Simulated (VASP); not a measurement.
# PbSe in VASP: work function with PBE

Aim: the work function of PbSe with PBE.

Everything below comes from runs of VASP 6.6.1. Logs are shortened: lines on timing, memory, paths and dates and some standing lists are left out, and cuts for length are marked.

**1. The slab as given**

The cell holds a slab with vacuum, 8 atoms: a = 4.397 Å, b = 4.397 Å, c = 23.328 Å, α = 90.00°, β = 90.00°, γ = 90.00°.

The cell was built by a generator and needn't be a form met in nature.

**2. Work function, PBE**

The input, INCAR:

```
ALGO     = Normal         # electronic algorithm
DIPOL    = 0.5 0.5 0.500
EDIFF    = 1E-7           # SCF threshold, eV
ENCUT    = 700            # plane-wave cutoff, eV
GGA      = PE             # functional
IDIPOL   = 3            
ISIF     = 2              # what is computed and relaxed
ISMEAR   = 0              # smearing method
KPAR     = 2            
LASPH    = True           # aspherical terms in the spheres
LCHARG   = True           # write CHGCAR
LDIPOL   = True         
LREAL    = False          # projectors in reciprocal space
LVACPOTAV= True         
LVHAR    = True         
LWAVE    = False          # write WAVECAR
NELM     = 100            # most SCF steps
PREC     = Accurate       # precision mode
SIGMA    = 0.03           # smearing width, eV
```

The input, KPOINTS:

```
k-points
0
Gamma
  6 6 1
```

The input, POSCAR:

```
PbSe                                    
1.0
    4.3973132200      0.0000000000      0.0000000000
    0.0000000000      4.3973132200      0.0000000000
    0.0000000000      0.0000000000     23.3281100000
  Pb              Se            
     4     4
Direct
     0.0000000000000000    0.0000000000000000    0.3055259806021610
     0.5000000000000000    0.5000000000000000    0.4264968274678425
     0.0000000000000000    0.0000000000000000    0.5735031725321575
     0.5000000000000000    0.5000000000000000    0.6944740193978389
     0.5000000000000000    0.5000000000000000    0.3019764871489837
     0.0000000000000000    0.0000000000000000    0.4289638958394024
     0.5000000000000000    0.5000000000000000    0.5710361041605977
     0.0000000000000000    0.0000000000000000    0.6980235128510165
```

Potentials or basis: VASP PAW PBE potentials, release 64 (Pb_d, Se).

Run with:

```console
$ cat potpaw_PBE.64/Pb_d/POTCAR potpaw_PBE.64/Se/POTCAR > POTCAR
$ mpirun -np 2 vasp_std > vasp.out
```

OUTCAR:

```text
EDIFF = 1E-7
   ENCUT = 700
   GGA = PE
   ISIF = 2
   ISMEAR = 0
   LASPH = True
   LREAL = False
   NELM = 100
   PREC = Accurate

 ion  position               nearest neighbor table
   1  0.000  0.000  0.306-   6 2.88   5 3.11   5 3.11   5 3.11   5 3.11
   2  0.500  0.500  0.426-   5 2.90   6 3.11   6 3.11   6 3.11   6 3.11   7 3.37
   3  0.000  0.000  0.574-   8 2.90   7 3.11   7 3.11   7 3.11   7 3.11   6 3.37
   4  0.500  0.500  0.694-   7 2.88   8 3.11   8 3.11   8 3.11   8 3.11
   5  0.500  0.500  0.302-   2 2.90   1 3.11   1 3.11   1 3.11   1 3.11
   6  0.000  0.000  0.429-   1 2.88   2 3.11   2 3.11   2 3.11   2 3.11   3 3.37
   7  0.500  0.500  0.571-   4 2.88   3 3.11   3 3.11   3 3.11   3 3.11   2 3.37
   8  0.000  0.000  0.698-   3 2.90   4 3.11   4 3.11   4 3.11   4 3.11

  LATTYP: Found a simple tetragonal cell.
 ALAT       =     4.3973132200
 C/A-ratio  =     5.3050826341

  Lattice vectors:

 A1 = (   4.3973132200,   0.0000000000,   0.0000000000)
 A2 = (   0.0000000000,   4.3973132200,   0.0000000000)
 A3 = (   0.0000000000,   0.0000000000,  23.3281100000)

Analysis of symmetry for initial positions (statically):
=====================================================================
 Subroutine PRICEL returns:
 Original cell was already a primitive cell.

 Routine SETGRP: Setting up the symmetry group for a
 simple tetragonal supercell.

 Subroutine GETGRP returns: Found 16 space group operations
 (whereof  8 operations were pure point group operations)
 out of a pool of 16 trial point group operations.

The static configuration has the point symmetry C_4v.
 The point group associated with its full space group is D_4h.

Analysis of symmetry for dynamics (positions and initial velocities):
=====================================================================
 Subroutine PRICEL returns:
 Original cell was already a primitive cell.

 Routine SETGRP: Setting up the symmetry group for a
 simple tetragonal supercell.

 Subroutine GETGRP returns: Found 16 space group operations
 (whereof  8 operations were pure point group operations)
 out of a pool of 16 trial point group operations.

The dynamic configuration has the point symmetry C_4v.
 The point group associated with its full space group is D_4h.

 Subroutine INISYM returns: Found 16 space group operations
 (whereof  8 operations are pure point group operations),
 and found     1 'primitive' translations

----------------------------------------------------------------------------------------

                                     Primitive cell

  volume of cell :     451.0808

  direct lattice vectors                    reciprocal lattice vectors
     4.397313220  0.000000000  0.000000000     0.227411592  0.000000000  0.000000000
     0.000000000  4.397313220  0.000000000     0.000000000  0.227411592  0.000000000
     0.000000000  0.000000000 23.328110000     0.000000000  0.000000000  0.042866739

  length of vectors
     4.397313220  4.397313220 23.328110000     0.227411592  0.227411592  0.042866739

  position of ions in fractional coordinates (direct lattice)
     0.000000000  0.000000000  0.305525981
     0.500000000  0.500000000  0.426496827
     0.000000000  0.000000000  0.573503173
     0.500000000  0.500000000  0.694474019
     0.500000000  0.500000000  0.301976487
     0.000000000  0.000000000  0.428963896
     0.500000000  0.500000000  0.571036104
     0.000000000  0.000000000  0.698023513

  ion indices of the primitive-cell ions
   primitive index   ion index
                 1           1
                 2           2
                 3           3
                 4           4
                 5           5
                 6           6
                 7           7
                 8           8

----------------------------------------------------------------------------------------

 KPOINTS: k-points

Automatic generation of k-mesh.
 Grid dimensions read from file:
 generate k-points for:    6    6    1

 Generating k-lattice:

  Cartesian coordinates                     Fractional coordinates (reciprocal lattice)
     0.037901932  0.000000000  0.000000000     0.166666667  0.000000000  0.000000000
     0.000000000  0.037901932  0.000000000     0.000000000  0.166666667  0.000000000
     0.000000000  0.000000000  0.042866739     0.000000000  0.000000000  1.000000000

  Length of vectors
     0.037901932  0.037901932  0.042866739

  Shift w.r.t. Gamma in fractional coordinates (k-lattice)
     0.000000000  0.000000000  0.000000000

 Subroutine IBZKPT returns following result:
 ===========================================

 Found     10 irreducible k-points:

 Following reciprocal coordinates:
            Coordinates               Weight
  0.000000  0.000000  0.000000      1.000000
  0.166667  0.000000  0.000000      4.000000
  0.333333  0.000000  0.000000      4.000000
  0.500000  0.000000  0.000000      2.000000
  0.166667  0.166667  0.000000      4.000000
  0.333333  0.166667  0.000000      8.000000
  0.500000  0.166667  0.000000      4.000000
  0.333333  0.333333  0.000000      4.000000
  0.500000  0.333333  0.000000      4.000000
  0.500000  0.500000  0.000000      1.000000
   k-points           NKPTS =     10   k-points in BZ     NKDIM =     10   number of bands    NBANDS=     48
   number of dos      NEDOS =    301   number of ions     NIONS =      8
   total plane-waves  NPLWV = 336000
   dimension x,y,z NGX =    40 NGY =   40 NGZ =  210
   dimension x,y,z NGXF=    80 NGYF=   80 NGZF=  420
   ions per type =               4   4
   NGX,Y,Z   is equivalent  to a cutoff of  15.12, 15.12, 14.97 a.u.
   NGXF,Y,Z  is equivalent  to a cutoff of  30.25, 30.25, 29.93 a.u.
 SYSTEM =  unknown system
   PREC   = accura    normal or accurate (medium, high low for compatibility)
   ISTART =      0    job   : 0-new  1-cont  2-samecut
   ICHARG =      2    charge: 1-file 2-atom 10-const
   ISPIN  =      1    spin polarized calculation?
   LNONCOLLINEAR =      F non collinear calculations
   LSORBIT =      F    spin-orbit coupling
   LASPH  =      T    aspherical Exc in radial PAW
   ENCUT  =  700.0 eV  51.45 Ry    7.17 a.u.   9.49  9.49 50.33*2*pi/ulx,y,z
   NELM   =    100;   NELMIN=  2; NELMDL= -5     # of ELM steps
   EDIFF  = 0.1E-06   stopping-criterion for ELM
   LREAL  =      F    real-space projection
   EDIFFG = 0.1E-05   stopping-criterion for IOM
   NSW    =      0    number of steps for IOM
   IBRION =     -1    ionic relax: 0-MD 1-quasi-New 2-CG
   NFREE  =      0    steps in history (QN), initial steepest desc. (CG)
   ISIF   =      2    stress and relaxation
   ISYM   =      2    0-nonsym 1-usesym 2-fastsym
   POTIM  = 0.5000    time-step for ionic-motion
   TEBEG  =    0.0;   TEEND  =   0.0 temperature during run
   PSTRESS=    0.0 pullay stress
   NELECT =      80.0000    total number of electrons
   NUPDOWN=      -1.0000    fix difference up-down
   EMIN   =  10.00;   EMAX   =-10.00  energy-range for DOS
   EFERMI =   0.00;   METHOD = LEGACY
   ISMEAR =     0;   SIGMA  =   0.03  broadening in eV -4-tet -1-fermi 0-gaus
   EFERMI_NEDOS =   21; number of points for ismear=-14 and -15
   IALGO  =     38    algorithm
   IMIX   =      4    mixing-type and parameters
     AMIX     =   0.40;   BMIX     =  1.00
     AMIX_MAG =   1.60;   BMIX_MAG =  1.00
  volume/ion in A,a.u.               =      56.39       380.51
  Fermi-wavevector in a.u.,A,eV,Ry     =   0.919786  1.738143 11.510610  0.846006
  Thomas-Fermi vector in A             =   2.045019
   LORBIT       =      0    0 simple, 1 ext, 2 COOP (PROOUT), +10 PAW based schemes
   GGA     = PE    functional components
   LHFCALC =     F    Hartree Fock is set to
   AEXX    =    0.0000 exact exchange contribution
   IVDW    =     0    specifies the selected vdW correction
   LEPSILON=     F    determine dielectric tensor
   LRPA    =     F    only Hartree local field effects (RPA)
 non-spin polarized calculation
 Gauss-broadening in eV      SIGMA  =   0.03
  energy-cutoff  :      700.00
  volume of cell :      451.08
 maximum number of plane-waves:     19023
 NGX is ok and might be reduce to    40
   NGX = 19   NGY = 19   NGZ =101

 dipolmoment           0.000000      0.000000      0.000000 electrons x Angstroem

 number of electron      80.0000001 magnetization

 dipolmoment           0.000000      0.000000     -0.000000 electrons x Angstroem

 Free energy of the ion-electron system (eV)
  ---------------------------------------------------
  ext. energy  EPLUGINS =         0.00000000
  ---------------------------------------------------
  free energy    TOTEN  =       -32.42343032 eV

  energy without entropy =      -32.42343032  energy(sigma->0) =      -32.42343032

 E-fermi :   0.1942     XC(G=0):  -5.4228

 val. band max:        0.0214282754   @ k =   0.5000   0.0000   0.0000
 cond. band min:       1.2656887021   @ k =   0.5000   0.0000   0.0000
 fundamental gap:      1.2442604267
 Fermi energy:         0.1941689924

 k-point     1 :       0.0000    0.0000    0.0000
  band No.  band energies     occupation
      1     -16.4997      2.00000
      2     -16.4927      2.00000
      3     -16.4069      2.00000
      4     -16.4068      2.00000
      5     -16.4051      2.00000
      6     -16.4051      2.00000
[... 40 lines left out ...]
     47       4.9214      0.00000
     48       4.9223      0.00000

 k-point     2 :       0.1667    0.0000    0.0000
  band No.  band energies     occupation
      1     -16.4897      2.00000
      2     -16.4839      2.00000
      3     -16.4071      2.00000
      4     -16.4070      2.00000
      5     -16.4054      2.00000
      6     -16.4053      2.00000
[... 400 lines left out ...]
 k-point    10 :       0.5000    0.5000    0.0000
  band No.  band energies     occupation
      1     -16.4831      2.00000
      2     -16.4831      2.00000
      3     -16.4695      2.00000
      4     -16.4695      2.00000
      5     -16.4151      2.00000
      6     -16.4151      2.00000
[... 40 lines left out ...]
     47       5.1303      0.00000
     48       5.1303      0.00000

------------------------ aborting loop because EDIFF is reached ----------------------------------------

  FORCE on cell =-STRESS in cart. coord.  units (eV):
  Direction    XX          YY          ZZ          XY          YZ          ZX
  --------------------------------------------------------------------------------------
  -------------------------------------------------------------------------------------
  Total        0.0535879      0.0535879      0.0758189      0.0000000     -0.0000000      0.0000000
  in kB        0.1903368      0.1903368      0.2692983      0.0000000     -0.0000000      0.0000000
  external PRESSURE =       0.2166573 kB  Pullay stress =       0.0000000 kB

 VOLUME and BASIS-vectors are now :
 -----------------------------------------------------------------------------
  energy-cutoff  :      700.00
  volume of cell :      451.08
      direct lattice vectors                 reciprocal lattice vectors
     4.397313220  0.000000000  0.000000000     0.227411592  0.000000000  0.000000000
     0.000000000  4.397313220  0.000000000     0.000000000  0.227411592  0.000000000
     0.000000000  0.000000000 23.328110000     0.000000000  0.000000000  0.042866739

 POSITION                                       TOTAL-FORCE (eV/Angst)
 -----------------------------------------------------------------------------------
      0.00000      0.00000      7.12734         0.000000      0.000000     -0.002516
      2.19866      2.19866      9.94936         0.000000     -0.000000      0.000281
      0.00000      0.00000     13.37875         0.000000      0.000000     -0.000281
      2.19866      2.19866     16.20077         0.000000     -0.000000      0.002516
      2.19866      2.19866      7.04454         0.000000      0.000000     -0.003871
      0.00000      0.00000     10.00692         0.000000      0.000000     -0.006628
      2.19866      2.19866     13.32119        -0.000000     -0.000000      0.006628
      0.00000      0.00000     16.28357         0.000000     -0.000000      0.003871
 -----------------------------------------------------------------------------------
    total drift:                               -0.000000     -0.000000     -0.000000

  FREE ENERGIE OF THE ION-ELECTRON SYSTEM (eV)
  ---------------------------------------------------
  free  energy   TOTEN  =       -32.4234303183 eV

  energy  without entropy=      -32.4234303183  energy(sigma->0) =      -32.42343032

 vacuum level on the upper side and lower side of the slab         4.682         4.682
```

It took 6.4 min on 2 MPI ranks of Intel Xeon Platinum 8259CL at 2.50GHz (Skylake/Cascade Lake), shared host; peak memory 0.81 GiB.

Results:

| Quantity | Value |
| --- | --- |
| Free energy | -32.4234 eV |
| Largest force | 0.007 eV/Å |
| Band gap on the k mesh | 1.24 eV, direct |
| Ionisation potential of the upper face | 4.66 eV |

Forces on the atoms (eV/Å):
```
Pb   0.000  0.000 -0.003
Pb   0.000  0.000  0.000
Pb   0.000  0.000  0.000
Pb   0.000  0.000  0.003
Se   0.000  0.000 -0.004
Se   0.000  0.000 -0.007
Se   0.000  0.000  0.007
Se   0.000  0.000  0.004
```

Levels at points of the mesh, in eV from the valence-band top:
| k point | band 37 | band 38 | band 39 | band 40 | band 41 | band 42 | band 43 | band 44 |
| --- | --- | --- | --- | --- | --- | --- | --- | --- |
| (0.00, 0.00, 0.00) | -1.36 | -1.36 | -0.87 | -0.48 | 1.99 | 3.02 | 4.06 | 4.37 |
| (0.50, 0.00, 0.00) | -0.23 | -0.23 | 0.00 | 0.00 | 1.24 | 1.24 | 1.62 | 1.62 |
| (0.50, 0.50, 0.00) | -2.02 | -2.02 | -0.94 | -0.94 | 2.97 | 2.97 | 4.53 | 4.53 |

Caveat: spin-orbit coupling is left out, which as a rule narrows the gap of such compounds by several tenths of an eV.
